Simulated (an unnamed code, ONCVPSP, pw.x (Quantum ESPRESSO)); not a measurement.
## H (Z = 1): does the ONCV potential hold in the solid?

ONCVPSP 4.0.1.1 (patched build) input, shortened (lines: element, Z, core and valence counts, functional; n l f; lmax; l rc ep ncon nbas qcut; lloc lpopt rc5 dvloc0; l nproj debl; icmod fcfact rcfact), PBE, scalar-relativistic:

```
  H 1.00    0    1        4      upf
    1    0    1.00
    1
    0    1.55    0.00    4    7    8.70
    1    1.65    0.16    4    9    4.80
    4    5    1.30   -1.00
    0    2    1.60
    1    1    0.50
    0    0.00    0.00
```

Atomic tests: cutoffs needed: 14 Ha and 20 Ha (the cutoffs (Ha) at which the residual kinetic energy of the hardest occupied pseudo-wave falls to 1 and 0.1 mHa per electron); ghost test: no bound ghost flagged; no localised positive-energy state flagged.

Crystal test: bcc H in pw.x 7.5, no spin, 18³ k-points, Fermi–Dirac smearing 0.01 Ry, cutoffs 50/200 Ry. The reference is all-electron LAPW (unnamed code) with the same functional, mesh and smearing; V0 and B0 come from Birch–Murnaghan fits to the pressures at five volumes. Errors are pseudo minus all-electron; Δ is the rms difference of the E(V) curves that follow from these fits, minima aligned, over ±6 % about the mean V0. Mesh and smearing are coarse, so the numbers serve the comparison and aren't converged zero-temperature values; the lattice is a test structure that the element need not adopt.

```tsv
V (Å³/atom)	P all-electron (GPa)	P pseudo (GPa)
2.881	3.34	0.72
2.957	0.38	-2.01
3.033	-2.27	-4.46
3.109	-4.64	-6.66
3.185	-6.78	-8.63
```

All-electron: a0 = 1.811 Å (V0 = 2.97 Å³/atom), B0 = 107.8 GPa.

Pseudopotential: mean pressure error (GPa): -2.21; a0 (Å): 1.797; a0 error (%): -0.76; B0 error (%): -0.4; Δ (meV/atom): 1.6. The largest radius (1.65 bohr) exceeds half the bond length (1.49 bohr), so the spheres overlap, which is one possible source of error among others. This is a poor potential for the solid.

At the middle volume, how do free energy and pressure move when the wave cutoff is lowered (ecutrho kept at four times it)?

```
cutoff (Ry)  shift of F (meV/atom)  shift of P (GPa)
         22                  +72.5             -7.98
         30                  +16.0             -2.67
         40                   +2.4             -0.59
```

The run at the middle volume (195 k-points, 3 iterations) took about 1.6 s on one core of a shared host (Neoverse-N1, 64 threads, 124 GiB, load 52).
